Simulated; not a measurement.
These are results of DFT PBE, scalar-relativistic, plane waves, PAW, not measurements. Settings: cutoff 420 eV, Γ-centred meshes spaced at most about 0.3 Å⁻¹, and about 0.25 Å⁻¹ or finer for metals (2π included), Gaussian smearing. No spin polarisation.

These are static total energies at zero pressure.

Question: Order these relaxed structures of CdBiO4 by energy, lowest first, with the energy over the lowest of them.
A.

```xyz
6
Lattice="3.7476 0.0000 0.0000 -1.8738 3.2455 0.0000 0.0000 0.0000 6.1799" Properties=species:S:1:pos:R:3 pbc="T T T"
Cd    0.0000    0.0000    0.0000
Bi    0.0000    0.0000    3.0900
O     0.0000    2.1637    4.6251
O     0.0000    2.1637    1.5549
O     1.8738    1.0818    4.6251
O     1.8738    1.0818    1.5549
```

B.

```xyz
6
Lattice="3.4993 -3.7781 0.0000 3.4993 3.7781 0.0000 0.0000 0.0000 3.3457" Properties=species:S:1:pos:R:3 pbc="T T T"
Cd    0.0000    0.0000    0.0000
Bi    3.4993    0.0000    1.6728
O     1.3676    0.0000    1.6728
O     5.6310    0.0000    1.6728
O     3.4993    1.3761    0.0000
O     3.4993   -1.3761    0.0000
```

C.

```xyz
6
Lattice="3.3516 0.0000 0.0000 0.0000 3.3516 0.0000 0.0000 0.0000 6.9187" Properties=species:S:1:pos:R:3 pbc="T T T"
Cd    0.0000    0.0000    0.0000
Bi    1.6758    1.6758    3.4593
O     1.6758    1.6758    0.7361
O     0.0000    0.0000    4.6131
O     0.0000    0.0000    2.3056
O     1.6758    1.6758    6.1826
```

Answer: B (0 meV/atom), C (372 meV/atom), A (727 meV/atom). Forms: B Cmmm; C P4/mmm; A P6/mmm. Counting O atoms around Bi and Cd (those within 1.25 times the shortest such distance or 1.15 times the sum of covalent radii; a plus sign parts nearer from farther groups; the shortest distance is added where it exceeds 1.18 times the sum of covalent radii): B has Cd 4+2, Bi 6; C has Cd 10, Bi 10 from 2.6 Å; A has Cd 12 from 2.7 Å, Bi 12 from 2.7 Å. C holds O–O pairs (shortest 1.47 Å, as in peroxide) (bonds between like non-metal atoms; other contacts aren't counted). All come from invented guesses.

Spin–orbit coupling, which can matter for Bi, is left out. In Cmmm, P4/mmm, P6/mmm an odd number of electrons in the primitive cell allows no gap without spin; a larger cell or a magnetic state could open one. A magnetic state wasn't ruled out in cells without spin, among them Cmmm, P4/mmm, P6/mmm. Cells relaxed within their symmetry can be saddle points. Some types were kept out of the candidates beforehand, so the set may lack a known form.
